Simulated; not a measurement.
Method: DFT PBE, scalar-relativistic, plane waves, PAW. All cells share a 420 eV cutoff and Γ-centred k meshes spaced at most about 0.3 Å⁻¹ (about 0.25 or finer for metals, 2π included). No spin polarisation.

All energies are static (0 K, no zero-point motion).

Question: Order these relaxed structures of SnPtSe3 by energy, lowest first, with the energy over the lowest of them.
A.

```
Sn Pt Se
1.0
     5.68644    0.00000    0.00000
    -2.84322    4.92460    0.00000
     0.00000    0.00000    5.15183
Sn Pt Se
1 1 3
Direct
  0.00000 0.00000 0.50000
  0.00000 0.00000 0.00000
  0.50000 0.00000 0.00000
  0.00000 0.50000 0.00000
  0.50000 0.50000 0.00000
```

B.

```
Sn Pt Se
1.0
     5.94355    0.00000    0.00000
    -2.97177    5.14726    0.00000
     0.00000    0.00000    5.09743
Sn Pt Se
1 1 3
Direct
  0.00000 0.00000 0.00000
  0.00000 0.00000 0.50000
  0.44581 0.00000 0.00000
  0.00000 0.44581 0.00000
  0.55419 0.55419 0.00000
```

C.

```
Sn Pt Se
1.0
     5.00886    0.00000    0.00000
     0.00000    5.00886    0.00000
     0.00000    0.00000    5.00886
Sn Pt Se
1 1 3
Direct
  0.00000 0.00000 0.00000
  0.50000 0.50000 0.50000
  0.50000 0.50000 0.00000
  0.00000 0.50000 0.50000
  0.50000 0.00000 0.50000
```

Answer: C (0 meV/atom), A (143 meV/atom), B (466 meV/atom). Forms: C cubic perovskite type, Pm-3m; A P6/mmm; B P-62m. Counting Se atoms around Pt and Sn (those within 1.25 times the shortest such distance or 1.15 times the sum of covalent radii; a plus sign parts nearer from farther groups; the shortest distance is added where it is long for a bond): C has Sn 12 from 3.5 Å, Pt 6; A has Sn 12 from 3.8 Å, Pt 6; B has Sn 3+3, Pt 6+6 from 3.7 Å. All come from invented guesses. The lowest form computed isn't among them: it has space group Cmmm (No. 65), 25.1 Å³/atom and lies 69 meV/atom below the best shown. Even the lowest of the cells shown lies +0.18 eV/atom against the elements.

These runs have no spin–orbit coupling, which can matter for Pt. Cells relaxed within their symmetry can be saddle points. Some structure types and database cells were kept out of the candidates from the start, so a known form may be missing.
